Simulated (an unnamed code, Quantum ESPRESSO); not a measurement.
# Ballistic transmission: Pd chain with a Cl atom bridging one bond, part 2 of 4

Aim: the zero-bias transmission with pwcond for this junction: Pd chain with a Cl atom bridging one bond.

Quantum ESPRESSO 7.5; plane-wave DFT, PBE, GBRV ultrasoft pseudopotentials; cross-check by the unnamed code with PAW datasets.

So far. Step 2 (Self-consistent run): The run needed 24 iterations to bring the estimated error under 1e-07 Ry; the largest force on any atom, held or free, is 2.82 eV/Å.

### Step 3. Transmission with pwcond.x

Level of this step: transmission by pwcond, lead and junction from one cell; plane-wave DFT, PBE, GBRV ultrasoft pseudopotentials (Quantum ESPRESSO).

prefixt takes both regions from one run: the lead from 0 to bdl, the scattering region from bdl to bds (units of alat). ikind = 1 puts the same lead on both sides. The program's T_tot counts both spins in a run without spin; the tables below give T per spin.

Input file cond.in:

```
&inputcond
  outdir = './out'
  prefixt = 'scf'
  tran_file = 'cond.dat'
  bdl = 0.6666666667
  bds = 4.6933333333
  ikind = 1
  ewind = 4.0
  epsproj = 1e-05
  nz1 = 7
  energy0 = 2.0
  denergy = -0.1
/
1
  0.00000000 0.00000000 1.00000000
41
```

On the command line:

```console
$ OMP_NUM_THREADS=1 mpirun -n 4 pwcond.x -in cond.in > cond.out
```

The program printed:

```text
[banner, memory and clock lines left out]
Program PWCOND v.7.5 starts

          URL

     ./out/scf.save/

     IMPORTANT: XC functional enforced from input :
     Exchange-correlation= PBE
                           (   1   4   3   4   0   0   0)
     Any further DFT definition will be discarded
     Please, verify this is what you really want

     negative rho (up, down):  1.062E+00 0.000E+00
     Reading collected, re-writing distributed wavefunctions

===== INPUT FILE containing all the regions =====

     GEOMETRY:

     lattice parameter (alat)  =      14.1729  a.u.
     the volume                =   13361.7023 (a.u.)^3
     the cross section         =     200.8724 (a.u.)^2
     l of the unit cell        =       4.6933 (alat)
     number of atoms/cell      =           15
     number of atomic types    =            2

     crystal axes: (cart. coord. in units of alat)
               a(1) = (  1.0000  0.0000  0.0000 )
               a(2) = (  0.0000  1.0000  0.0000 )
               a(3) = (  0.0000  0.0000  4.6933 )

   Cartesian axes

     site n.     atom                  positions (alat units)
          1        Pd     tau(  1)=(  0.5000  0.5000  4.6933  )
          2        Pd     tau(  2)=(  0.5000  0.5000  0.3333  )
          3        Pd     tau(  3)=(  0.5000  0.5000  0.6667  )
          4        Pd     tau(  4)=(  0.5000  0.5000  1.0000  )
          5        Pd     tau(  5)=(  0.5000  0.5000  1.3333  )
          6        Pd     tau(  6)=(  0.5000  0.5000  1.6667  )
          7        Pd     tau(  7)=(  0.5000  0.5000  2.0000  )
          8        Cl     tau(  8)=(  0.7203  0.5000  2.1800  )
          9        Pd     tau(  9)=(  0.5000  0.5000  2.3600  )
         10        Pd     tau( 10)=(  0.5000  0.5000  2.6933  )
         11        Pd     tau( 11)=(  0.5000  0.5000  3.0267  )
         12        Pd     tau( 12)=(  0.5000  0.5000  3.3600  )
         13        Pd     tau( 13)=(  0.5000  0.5000  3.6933  )
         14        Pd     tau( 14)=(  0.5000  0.5000  4.0267  )
         15        Pd     tau( 15)=(  0.5000  0.5000  4.3600  )

     nr1s                      =           54
     nr2s                      =           54
     nr3s                      =          250
     nr1sx                     =           54
     nr2sx                     =           54
     nr3sx                     =          250
     nr1                       =           60
     nr2                       =           60
     nr3                       =          288
     nr1x                      =           60
     nr2x                      =           60
     nr3x                      =          288

 _______________________________
  Radii of nonlocal spheres:

     type       ibeta     ang. mom.          radius (alat units)
       Pd         1         0                    0.1645
       Pd         2         0                    0.1645
       Pd         3         1                    0.1645
       Pd         4         1                    0.1645
       Pd         5         2                    0.1645
       Pd         6         2                    0.1645
       Cl         1         0                    0.0921
       Cl         2         0                    0.0921
       Cl         3         1                    0.0921
       Cl         4         1                    0.0921
       Cl         5         2                    0.0921
       Cl         6         2                    0.0921
----- General information -----

--- T calc. with identical leads (ikind=1) ---

     nrx                       =           54
     nry                       =           54
     nz1                       =            7

     energy0               =         2.0E+00
     denergy               =        -1.0E-01
     nenergy               =         41
     ecut2d                =         3.4E+01
     ewind                 =         4.0E+00
     epsproj               =         1.0E-05

     number of k_|| points=    1
                       cryst. coord.
        k(    1) = (   0.0000000   0.0000000), wk =   1.0000000
----- Information about left/right lead -----

     nocros                   =           18
     noins                    =           18
     norb                     =           54
     norbf                    =          252
     nrz                      =           36

      iorb      type   ibeta   ang. mom.   m       position (alat)
        1        1       1        0        1   taunew(   1)=(  0.5000  0.5000  0.0000)
        2        1       2        0        1   taunew(   2)=(  0.5000  0.5000  0.0000)
        3        1       3        1        1   taunew(   3)=(  0.5000  0.5000  0.0000)
        4        1       3        1        2   taunew(   4)=(  0.5000  0.5000  0.0000)
        5        1       3        1        3   taunew(   5)=(  0.5000  0.5000  0.0000)
        6        1       4        1        1   taunew(   6)=(  0.5000  0.5000  0.0000)
        7        1       4        1        2   taunew(   7)=(  0.5000  0.5000  0.0000)
        8        1       4        1        3   taunew(   8)=(  0.5000  0.5000  0.0000)
        9        1       5        2        1   taunew(   9)=(  0.5000  0.5000  0.0000)
       10        1       5        2        2   taunew(  10)=(  0.5000  0.5000  0.0000)
       11        1       5        2        3   taunew(  11)=(  0.5000  0.5000  0.0000)
       12        1       5        2        4   taunew(  12)=(  0.5000  0.5000  0.0000)
       13        1       5        2        5   taunew(  13)=(  0.5000  0.5000  0.0000)
       14        1       6        2        1   taunew(  14)=(  0.5000  0.5000  0.0000)
       15        1       6        2        2   taunew(  15)=(  0.5000  0.5000  0.0000)
       16        1       6        2        3   taunew(  16)=(  0.5000  0.5000  0.0000)
       17        1       6        2        4   taunew(  17)=(  0.5000  0.5000  0.0000)
       18        1       6        2        5   taunew(  18)=(  0.5000  0.5000  0.0000)
       19        1       1        0        1   taunew(  19)=(  0.5000  0.5000  0.3333)
       20        1       2        0        1   taunew(  20)=(  0.5000  0.5000  0.3333)
       21        1       3        1        1   taunew(  21)=(  0.5000  0.5000  0.3333)
       22        1       3        1        2   taunew(  22)=(  0.5000  0.5000  0.3333)
       23        1       3        1        3   taunew(  23)=(  0.5000  0.5000  0.3333)
       24        1       4        1        1   taunew(  24)=(  0.5000  0.5000  0.3333)
       25        1       4        1        2   taunew(  25)=(  0.5000  0.5000  0.3333)
       26        1       4        1        3   taunew(  26)=(  0.5000  0.5000  0.3333)
       27        1       5        2        1   taunew(  27)=(  0.5000  0.5000  0.3333)
[...]
240        1       4        1        1   taunew( 240)=(  0.5000  0.5000  4.0267)
      241        1       4        1        2   taunew( 241)=(  0.5000  0.5000  4.0267)
      242        1       4        1        3   taunew( 242)=(  0.5000  0.5000  4.0267)
      243        1       5        2        1   taunew( 243)=(  0.5000  0.5000  4.0267)
      244        1       5        2        2   taunew( 244)=(  0.5000  0.5000  4.0267)
      245        1       5        2        3   taunew( 245)=(  0.5000  0.5000  4.0267)
      246        1       5        2        4   taunew( 246)=(  0.5000  0.5000  4.0267)
      247        1       5        2        5   taunew( 247)=(  0.5000  0.5000  4.0267)
      248        1       6        2        1   taunew( 248)=(  0.5000  0.5000  4.0267)
      249        1       6        2        2   taunew( 249)=(  0.5000  0.5000  4.0267)
      250        1       6        2        3   taunew( 250)=(  0.5000  0.5000  4.0267)
      251        1       6        2        4   taunew( 251)=(  0.5000  0.5000  4.0267)
      252        1       6        2        5   taunew( 252)=(  0.5000  0.5000  4.0267)
 ngper, shell number =          545          70
 ngper, n2d =          545         216
---  E-Ef =    2.0000000  k =    0.0000000   0.0000000
---  ie =          1  ik =          1
 Nchannels of the left tip =            1
 Right moving states:
   k1(2pi/a)   k2(2pi/a)   E-Ef (eV)
  -0.3222030   0.0000057   2.0000000
 Left moving states:
   k1(2pi/a)   k2(2pi/a)   E-Ef (eV)
   0.3222030   0.0000057   2.0000000

 to transmit
 Band j to band i transmissions and reflections:
    j         i     |T_ij|^2    |R_ij|^2

    1 -->     1     0.28687     0.71313
   Total T_j, R_j =    0.28687  0.71313

E-Ef(ev), T(x2 spins) =    2.0000000   0.5737427
---  E-Ef =    1.9000000  k =    0.0000000   0.0000000
---  ie =          2  ik =          1
 Nchannels of the left tip =            1
 Right moving states:
   k1(2pi/a)   k2(2pi/a)   E-Ef (eV)
  -0.3329839   0.0000051   1.9000000
 Left moving states:
   k1(2pi/a)   k2(2pi/a)   E-Ef (eV)
   0.3329839   0.0000051   1.9000000

 to transmit
 Band j to band i transmissions and reflections:
    j         i     |T_ij|^2    |R_ij|^2

    1 -->     1     0.25940     0.74060
   Total T_j, R_j =    0.25940  0.74060

E-Ef(ev), T(x2 spins) =    1.9000000   0.5188025
---  E-Ef =    1.8000000  k =    0.0000000   0.0000000
---  ie =          3  ik =          1
 Nchannels of the left tip =            1
 Right moving states:
   k1(2pi/a)   k2(2pi/a)   E-Ef (eV)
  -0.3440505   0.0000045   1.8000000
 Left moving states:
   k1(2pi/a)   k2(2pi/a)   E-Ef (eV)
   0.3440505   0.0000045   1.8000000

 to transmit
 Band j to band i transmissions and reflections:
    j         i     |T_ij|^2    |R_ij|^2

    1 -->     1     0.23693     0.76307
   Total T_j, R_j =    0.23693  0.76307

E-Ef(ev), T(x2 spins) =    1.8000000   0.4738604
[... further energies and points left out ...]
---  E-Ef =   -1.8000000  k =    0.0000000   0.0000000
---  ie =         39  ik =          1
 Nchannels of the left tip =            3
 Right moving states:
   k1(2pi/a)   k2(2pi/a)   E-Ef (eV)
   0.4284898   0.0000628  -1.8000000
   0.4284898   0.0000628  -1.8000000
  -0.4937330   0.0000341  -1.8000000
 Left moving states:
   k1(2pi/a)   k2(2pi/a)   E-Ef (eV)
  -0.4284898   0.0000628  -1.8000000
  -0.4284898   0.0000628  -1.8000000
   0.4937330   0.0000341  -1.8000000

 to transmit
 Band j to band i transmissions and reflections:
    j         i     |T_ij|^2    |R_ij|^2

    1 -->     1     0.31764     0.00068
    1 -->     2     0.00059     0.68092
    1 -->     3     0.00013     0.00004
   Total T_j, R_j =    0.31836  0.68164

    2 -->     1     0.00058     0.54794
    2 -->     2     0.17746     0.00068
    2 -->     3     0.20571     0.06762
   Total T_j, R_j =    0.38375  0.61625

    3 -->     1     0.00012     0.06782
    3 -->     2     0.16994     0.00004
    3 -->     3     0.74025     0.02183
   Total T_j, R_j =    0.91031  0.08969

E-Ef(ev), T(x2 spins) =   -1.8000000   3.2248458
---  E-Ef =   -1.9000000  k =    0.0000000   0.0000000
---  ie =         40  ik =          1
 Nchannels of the left tip =            3
 Right moving states:
   k1(2pi/a)   k2(2pi/a)   E-Ef (eV)
   0.4010615   0.0000625  -1.9000000
   0.4010615   0.0000625  -1.9000000
   0.4929114   0.0000337  -1.9000000
 Left moving states:
   k1(2pi/a)   k2(2pi/a)   E-Ef (eV)
  -0.4010615   0.0000625  -1.9000000
  -0.4010615   0.0000625  -1.9000000
  -0.4929114   0.0000337  -1.9000000

 to transmit
 Band j to band i transmissions and reflections:
    j         i     |T_ij|^2    |R_ij|^2

    1 -->     1     0.22578     0.00060
    1 -->     2     0.00043     0.77308
    1 -->     3     0.00009     0.00002
   Total T_j, R_j =    0.22630  0.77370

    2 -->     1     0.00043     0.57977
    2 -->     2     0.19773     0.00060
    2 -->     3     0.18403     0.03745
   Total T_j, R_j =    0.38218  0.61782

    3 -->     1     0.00013     0.03759
    3 -->     2     0.21839     0.00002
    3 -->     3     0.73899     0.00488
   Total T_j, R_j =    0.95751  0.04249

E-Ef(ev), T(x2 spins) =   -1.9000000   3.1319874
---  E-Ef =   -2.0000000  k =    0.0000000   0.0000000
---  ie =         41  ik =          1
 Nchannels of the left tip =            3
 Right moving states:
   k1(2pi/a)   k2(2pi/a)   E-Ef (eV)
   0.3721766   0.0000623  -2.0000000
   0.3721766   0.0000623  -2.0000000
   0.4791944   0.0000333  -2.0000000
 Left moving states:
   k1(2pi/a)   k2(2pi/a)   E-Ef (eV)
  -0.3721766   0.0000623  -2.0000000
  -0.3721766   0.0000623  -2.0000000
  -0.4791944   0.0000333  -2.0000000

 to transmit
 Band j to band i transmissions and reflections:
    j         i     |T_ij|^2    |R_ij|^2

    1 -->     1     0.17149     0.00040
    1 -->     2     0.00031     0.82769
    1 -->     3     0.00009     0.00002
   Total T_j, R_j =    0.17189  0.82811

    2 -->     1     0.00032     0.51279
    2 -->     2     0.22507     0.00040
    2 -->     3     0.21286     0.04856
   Total T_j, R_j =    0.43825  0.56175

    3 -->     1     0.00010     0.04869
    3 -->     2     0.21743     0.00002
    3 -->     3     0.72570     0.00806
   Total T_j, R_j =    0.94323  0.05677

E-Ef(ev), T(x2 spins) =   -2.0000000   3.1067442
   T_tot     2.00000      0.57374E+00
   T_tot     1.90000      0.51880E+00
   T_tot     1.80000      0.47386E+00
   T_tot     1.70000      0.43810E+00
   T_tot     1.60000      0.41094E+00
   T_tot     1.50000      0.39212E+00
   T_tot     1.40000      0.38178E+00
   T_tot     1.30000      0.38037E+00
   T_tot     1.20000      0.38851E+00
   T_tot     1.10000      0.40653E+00
   T_tot     1.00000      0.43346E+00
   T_tot     0.90000      0.46551E+00
   T_tot     0.80000      0.49312E+00
   T_tot     0.70000      0.23400E+00
   T_tot     0.60000      0.62380E+00
   T_tot     0.50000      0.71655E+00
   T_tot     0.40000      0.97631E+00
   T_tot     0.30000      0.16083E+01
   T_tot     0.20000      0.18499E+01
   T_tot     0.10000      0.28150E+01
   T_tot    -0.00000      0.34580E+01
   T_tot    -0.10000      0.33036E+01
   T_tot    -0.20000      0.30356E+01
   T_tot    -0.30000      0.27863E+01
   T_tot    -0.40000      0.28300E+01
   T_tot    -0.50000      0.46625E+01
   T_tot    -0.60000      0.47324E+01
   T_tot    -0.70000      0.56856E+01
   T_tot    -0.80000      0.57160E+01
   T_tot    -0.90000      0.61214E+01
   T_tot    -1.00000      0.60504E+01
   T_tot    -1.10000      0.56145E+01
   T_tot    -1.20000      0.55314E+01
   T_tot    -1.30000      0.32109E+01
   T_tot    -1.40000      0.31812E+01
   T_tot    -1.50000      0.28610E+01
   T_tot    -1.60000      0.30450E+01
   T_tot    -1.70000      0.33038E+01
   T_tot    -1.80000      0.32248E+01
   T_tot    -1.90000      0.31320E+01
   T_tot    -2.00000      0.31067E+01

Note: The following floating-point exceptions are signalling: IEEE_UNDERFLOW_FLAG
Note: The following floating-point exceptions are signalling: IEEE_UNDERFLOW_FLAG
Note: The following floating-point exceptions are signalling: IEEE_UNDERFLOW_FLAG
Note: The following floating-point exceptions are signalling: IEEE_UNDERFLOW_FLAG
```

This step gave:

| Property | Result |
| --- | --- |
| lead channels at the Fermi level, one spin | 4 |
| transmission at the Fermi level, one spin | 1.729 |
| conductance | 1.729 G₀ |

Per spin. Open channels against energy, zero at the Fermi level:

```tsv
energy (eV)	open channels
-2.00	3
-1.80	3
-1.60	3
-1.40	3
-1.20	3
-1.00	5
-0.90	5
-0.70	5
-0.50	4
-0.30	4
-0.10	4
0.00	4
0.10	4
0.30	1
0.50	1
0.70	1
0.90	1
1.00	1
1.20	1
1.40	1
1.60	1
1.80	1
2.00	1
```

Per spin. Table of transmission by energy, zero at the Fermi level:

```tsv
energy (eV)	transmission
-2.00	1.55
-1.90	1.57
-1.70	1.65
-1.60	1.52
-1.40	1.59
-1.30	1.61
-1.20	2.77
-1.00	3.03
-0.90	3.06
-0.80	2.86
-0.60	2.37
-0.50	2.33
-0.30	1.39
-0.20	1.52
-0.10	1.65
0.00	1.73
0.10	1.41
0.20	0.925
0.30	0.804
0.50	0.358
0.60	0.312
0.80	0.247
0.90	0.233
1.00	0.217
1.20	0.194
1.30	0.190
1.40	0.191
1.60	0.205
1.70	0.219
1.90	0.259
2.00	0.287
```

The run is unpolarised; a magnetic state was not tried, may lie lower and would change T.

At no point does T exceed the number of channels.

(Continued in part 3 of 4.)

[Logs are printed without paths, hosts, clocks, repeated set-up lines and the standing remarks that a program may print on its own settings, such as how far it seeks lower states.]

[Hosts, paths, dates, database ids (printed as entryN), source tags and the programs' standing remarks are cut or masked in the printed files.]

[Maps of the electrostatic potential energy from the unnamed code leave out the sawtooth potential of an applied field or a dipole correction, so their vacuum need not be flat; planar profiles and work functions include it.]
